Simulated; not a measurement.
**Structure optimisation: nickel, A15**

The calculation used DFT, BLYP, plane waves (420 eV) with PAW, scalar-relativistic. The PAW files were generated under PBE, with cores re-solved for the functional.

k-point mesh 6×6×6, Fermi-Dirac smearing 0.05 eV, starting moments 0.80 ×8 μB. Cell and atoms relax.

Starting structure:

```yaml
crystal:
  lattice:
    - [4.4398105893, 0.0, 0.0]
    - [0.0, 4.4398105893, 0.0]
    - [0.0, 0.0, 4.4398105893]
  atoms:
    - { symbol: Ni, position: [0.0, 0.0, 0.0], spin: 0.8 }
    - { symbol: Ni, position: [0.5, 0.5, 0.5], spin: 0.8 }
    - { symbol: Ni, position: [0.25, 0.0, 0.5], spin: 0.8 }
    - { symbol: Ni, position: [0.75, 0.0, 0.5], spin: 0.8 }
    - { symbol: Ni, position: [0.5, 0.25, 0.0], spin: 0.8 }
    - { symbol: Ni, position: [0.5, 0.75, 0.0], spin: 0.8 }
    - { symbol: Ni, position: [0.0, 0.5, 0.25], spin: 0.8 }
    - { symbol: Ni, position: [0.0, 0.5, 0.75], spin: 0.8 }
hamiltonian:
  xc: blyp
  pseudopotentials:
    kind: paw
    paw:
      Ni: "pseudopotentials/Ni.paw"
basis:
  ecutwfc: 420
  fft_grid_basis: typed
kpoints:
  mp_grid: { grid: [6, 6, 6], shift: [0, 0, 0] }
magnetization:
  spin_polarized: true
scf:
  occupations: { method: fermi_dirac, width: 0.05 }
relax:
  max_steps: 60
  f_tol: 0.01
  cell: {}
```

Task: The pressure at the start is 13.0 GPa. By how much does the volume change?

Result: From 10.94 to 11.71 Å³ per atom, 7.1 %. The final cell has a = 4.542 Å.

Task: How much energy does the relaxation gain?

Result: 29.4 meV per atom.

Task: Which magnetic state does it end in?

Result: ferromagnetic, net 0.57 μB per atom; moments 0.61 ×2, 0.60 ×6 μB.

Run time: the BLYP relaxation behind this (8 atoms in its input) took 49 s of wall time on 4 threads of Arm Neoverse V2, with a peak memory of 0.65 GiB. The command was `dft run input.yaml --threads 4 --pin off --max-ram 8192MiB --backend cpu --events-out ev --progress --plain --runs-dir out`. The host was shared with other jobs. The program was a development build.
